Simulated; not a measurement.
All numbers below come from an electronic-structure code, DFT PBE, scalar-relativistic, plane waves, PAW. Cutoff 420 eV, Γ-centred meshes of about 0.25 Å⁻¹ or finer for metals and 0.3 Å⁻¹ for insulators (2π included), Gaussian smearing. No spin polarisation.

All energies are static (0 K, no zero-point motion).

Two relaxed structures of LiHf4Br2:

A.

```
CELL_PARAMETERS angstrom
7.84134 0.00000 0.00000
0.00000 3.27616 0.00000
-3.85597 0.00000 7.04566
ATOMIC_POSITIONS crystal
Li 0.00000 0.00000 0.00000
Hf 0.44866 0.00000 0.17758
Hf 0.24060 0.50000 0.83232
Hf 0.55134 0.00000 0.82242
Hf 0.75940 0.50000 0.16768
Br 0.00000 0.00000 0.50000
Br 0.50000 0.50000 0.50000
```

B.

```
CELL_PARAMETERS angstrom
3.95653 0.00000 0.00000
0.00000 3.95653 0.00000
0.00000 0.00000 11.86541
ATOMIC_POSITIONS crystal
Li 0.50000 0.50000 0.00000
Hf 0.50000 0.00000 0.69032
Hf 0.00000 0.50000 0.30967
Hf 0.50000 0.50000 0.50000
Hf 0.00000 0.00000 0.50000
Br 0.50000 0.00000 0.13831
Br 0.00000 0.50000 0.86169
```

Question: Which is lower in energy, and by how much?

Answer: A is lower, by 98 meV/atom. A has space group P2/m (No. 10), 25.9 Å³/atom and no gap on its mesh; B has space group P-4m2 (No. 115), 26.5 Å³/atom and no gap. Counting Hf or Li atoms around Br (for each partner element, those within 1.25 times its shortest distance or 1.15 times the sum of covalent radii, where it is the nearest in units of that sum or under 1.3; a plus sign parts groups by distance over the sum of covalent radii), A has Br 4 and B has Br 2+4. Both come from trial cells of a structure search.

These runs have no spin–orbit coupling, which can matter for Hf. In P2/m, P-4m2 an odd number of electrons in the primitive cell allows no gap without spin; a larger cell or a magnetic state could open one. A magnetic state wasn't ruled out in cells without spin, among them P2/m, P-4m2. Cells relaxed within their symmetry can be saddle points.

Of two of the runs behind this (PBE cell relaxation; inputs of 7 atoms), the shorter took 5.9 min of wall time and the longer 8.8 min, on one thread of Arm Neoverse V2. Launch command: `dft run input.yaml --threads 1 --pin off --max-ram 2560MiB --backend cpu --events-out ev --progress --plain --runs-dir out`. The hosts were shared, so the times are rough. The program was a development build.
